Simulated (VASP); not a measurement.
# Ag, nudged elastic band: which settings are enough?

Ag, slab, 13 atoms in the cell. PBE, nudged elastic band; PAW potentials Ag (PBE set). VASP 6.6.1.

Wanted: barrier within 0.02 eV.

Path: Ag hops from a hollow site to the next hollow site of Ag(100).

The series start from Moving images: 3; Force threshold EDIFFG (eV/Å): -0.05; Optimiser of the band: quasi-Newton, POTIM 0.3; Spring constant SPRING: -5; First guess of the path: IDPP. Each series keeps the choices made before it, and each single choice may use up half of a tolerance. Times cover all steps of a run.

## Moving images

| Moving images | Barrier (eV) |
|---|---|
| 1 | 0.418 |
| 3 (reference) | 0.413 |

Chosen: 1, the loosest value from which every tighter one stays within half of the tolerance.

## Force threshold EDIFFG (eV/Å)

| Force threshold EDIFFG (eV/Å) | Barrier (eV) | Time (s) |
|---|---|---|
| -0.3 | 0.430 | 271 |
| -0.1 | 0.419 | 285 |
| -0.05 | 0.418 | 301 |
| -0.02 (reference) | 0.413 | 409 |

Chosen: -0.1.

## Optimiser of the band

| Optimiser of the band | Barrier (eV) | Time (s) |
|---|---|---|
| quasi-Newton, POTIM 0.3 | 0.419 | 285 |
| quasi-Newton, POTIM 0.5 | 0.419 | 275 |
| quasi-Newton, POTIM 0.3, 2 steps kept | 0.418 | 310 |
| velocity quench, POTIM 0.1 | 0.417 | 300 |
| damped dynamics, POTIM 0.2, SMASS 0.8 | 0.420 | 313 |
| damped dynamics, POTIM 0.1, SMASS 2 (steepest descent) | 0.419 | 595 |

Chosen: quasi-Newton, POTIM 0.5; it saves 9.9 s of 285.

## Spring constant SPRING

| Spring constant SPRING | Barrier (eV) | Time (s) |
|---|---|---|
| -5 | 0.419 | 275 |
| -1 | 0.419 | 285 |
| -15 | 0.419 | 282 |
| 0 | 0.419 | 282 |

Chosen: -5; no other choice that stays within half of the tolerance saves 30 % of the time.

## First guess of the path

| First guess of the path | Barrier (eV) | Time (s) |
|---|---|---|
| IDPP | 0.419 | 275 |
| linear | 0.418 | 288 |

Chosen: IDPP.

## All choices together

| Input | Barrier (eV) |
|---|---|
| conjugate gradient (naive) | 0.413 |
| chosen settings | 0.419 |
| reference settings throughout | 0.412 |

The tolerance is met.

## The input

INCAR.step1:
```
SYSTEM = Ag
  PREC = Normal
  ENCUT = 250
  EDIFF = 1E-6
  ISMEAR = 1
  SIGMA = 0.1
  LREAL = .FALSE.
  LASPH = .TRUE.
  NELM = 100
  ALGO = Normal
  LWAVE = .FALSE.
  LCHARG = .FALSE.
  IBRION = 2
  NSW = 100
  ISIF = 2
  EDIFFG = -0.02
  POTIM = 0.5
  KPAR = 3
```

INCAR.step3, as INCAR.step1 but for:
```
- IBRION = 2
- NSW = 100
- ISIF = 2
- EDIFFG = -0.02
- KPAR = 3
+ IBRION = 1
+ NSW = 200
+ EDIFFG = -0.1
+ SPRING = -5
+ IMAGES = 1
+ KPAR = 2
```

KPOINTS:
```
k-points
0
Gamma
  3 3 1
```

00/POSCAR:
```
Ag
1.0
    5.7777695091      0.0000000000      0.0000000000
    0.0000000000      5.7777695091      0.0000000000
    0.0000000000      0.0000000000     19.2555000000
Ag
13
Selective dynamics
Direct
    0.0000000000      0.0000000000      0.3115992833  F F F
    0.5000000000      0.0000000000      0.3115992833  F F F
    0.0000000000      0.5000000000      0.3115992833  F F F
    0.5000000000      0.5000000000      0.3115992833  F F F
    0.2500000000      0.2500000000      0.4213247737  T T T
    0.7500000000      0.2500000000      0.4213199686  T T T
    0.2500000000      0.7500000000      0.4213199686  T T T
    0.7500000000      0.7500000000      0.4248779183  T T T
    0.9983844282      0.9983844282      0.5335437745  T T T
    0.5016155718      0.9983844282      0.5335437745  T T T
    0.9983844282      0.5016155718      0.5335437745  T T T
    0.5016155718      0.5016155718      0.5335437745  T T T
    0.2500000000      0.2500000000      0.6323588662  T T T
```

01/POSCAR:
```
Ag
1.0
    5.7777695091      0.0000000000      0.0000000000
    0.0000000000      5.7777695091      0.0000000000
    0.0000000000      0.0000000000     19.2555000000
Ag
13
Selective dynamics
Direct
    0.0000000000      0.0000000000      0.3115992833  F F F
    0.5000000000      0.0000000000      0.3115992833  F F F
    0.0000000000      0.5000000000      0.3115992833  F F F
    0.5000000000      0.5000000000      0.3115992833  F F F
    0.2496758129      0.2499982720      0.4211614019  T T T
    0.7502590953      0.2499980805      0.4211262345  T T T
    0.2494362680      0.7500132935      0.4228742680  T T T
    0.7504968515      0.7500117806      0.4228878055  T T T
    0.9978237436      0.9992999909      0.5339098816  T T T
    0.5001839082      0.9918750635      0.5307718234  T T T
    0.9978237798      0.5006998210      0.5339099774  T T T
    0.5001838377      0.5081252820      0.5307716468  T T T
    0.5000315773      0.2499766376      0.6380575584  T T T
```

02/POSCAR:
```
Ag
1.0
    5.7777695091      0.0000000000      0.0000000000
    0.0000000000      5.7777695091      0.0000000000
    0.0000000000      0.0000000000     19.2555000000
Ag
13
Selective dynamics
Direct
    0.0000000000      0.0000000000      0.3115992833  F F F
    0.5000000000      0.0000000000      0.3115992833  F F F
    0.0000000000      0.5000000000      0.3115992833  F F F
    0.5000000000      0.5000000000      0.3115992833  F F F
    0.2500000000      0.2500000000      0.4213199532  T T T
    0.7500000000      0.2500000000      0.4213248172  T T T
    0.2500000000      0.7500000000      0.4248778769  T T T
    0.7500000000      0.7500000000      0.4213199532  T T T
    1.0016155671      0.9983844329      0.5335437812  T T T
    0.4983844329      0.9983844329      0.5335437812  T T T
    1.0016155671      0.5016155671      0.5335437812  T T T
    0.4983844329      0.5016155671      0.5335437812  T T T
    0.7500000000      0.2500000000      0.6323588613  T T T
```

POSCAR.step1:
```
Ag
1.0
    5.7777695091      0.0000000000      0.0000000000
    0.0000000000      5.7777695091      0.0000000000
    0.0000000000      0.0000000000     19.2555000000
Ag
13
Selective dynamics
Direct
    0.0000000000      0.0000000000      0.3115992833  F F F
    0.5000000000      0.0000000000      0.3115992833  F F F
    0.0000000000      0.5000000000      0.3115992833  F F F
    0.5000000000      0.5000000000      0.3115992833  F F F
    0.2500000000      0.2500000000      0.4176858560  T T T
    0.7500000000      0.2500000000      0.4176858560  T T T
    0.2500000000      0.7500000000      0.4176858560  T T T
    0.7500000000      0.7500000000      0.4176858560  T T T
    0.0000000000      0.0000000000      0.5237724287  T T T
    0.5000000000      0.0000000000      0.5237724287  T T T
    0.0000000000      0.5000000000      0.5237724287  T T T
    0.5000000000      0.5000000000      0.5237724287  T T T
    0.2500000000      0.2500000000      0.6263866828  T T T
```

POSCAR.step2:
```
Ag
1.0
    5.7777695091      0.0000000000      0.0000000000
    0.0000000000      5.7777695091      0.0000000000
    0.0000000000      0.0000000000     19.2555000000
Ag
13
Selective dynamics
Direct
    0.0000000000      0.0000000000      0.3115992833  F F F
    0.5000000000      0.0000000000      0.3115992833  F F F
    0.0000000000      0.5000000000      0.3115992833  F F F
    0.5000000000      0.5000000000      0.3115992833  F F F
    0.2500000000      0.2500000000      0.4176858560  T T T
    0.7500000000      0.2500000000      0.4176858560  T T T
    0.2500000000      0.7500000000      0.4176858560  T T T
    0.7500000000      0.7500000000      0.4176858560  T T T
    0.0000000000      0.0000000000      0.5237724287  T T T
    0.5000000000      0.0000000000      0.5237724287  T T T
    0.0000000000      0.5000000000      0.5237724287  T T T
    0.5000000000      0.5000000000      0.5237724287  T T T
   -0.2500000000      0.2500000000      0.6263866828  T T T
```

Commands (each step's output is kept before the next begins):
```
cat potpaw_PBE.64/Ag/POTCAR > POTCAR
cp INCAR.step1 INCAR
cp POSCAR.step1 POSCAR
mpirun -np 6 vasp_std > vasp.out
cp POSCAR.step2 POSCAR
mpirun -np 6 vasp_std > vasp.out
# 00 and 02 hold the relaxed ends; the images between are interpolated (pair-distance (IDPP))
cp INCAR.step3 INCAR
mpirun -np 2 vasp_std > vasp.out
```

The naive input happens to agree within the tolerance here, in 640 s.

Limits: the slab is thin and the surface cell small, so the value carries both errors; a single image in the middle can't show two humps with a dip between them, and says nothing of the springs.

The chosen input took VASP 6.6.1 275 s on 6 cores (Intel Xeon 6975P-C (Granite Rapids)), a shared host.
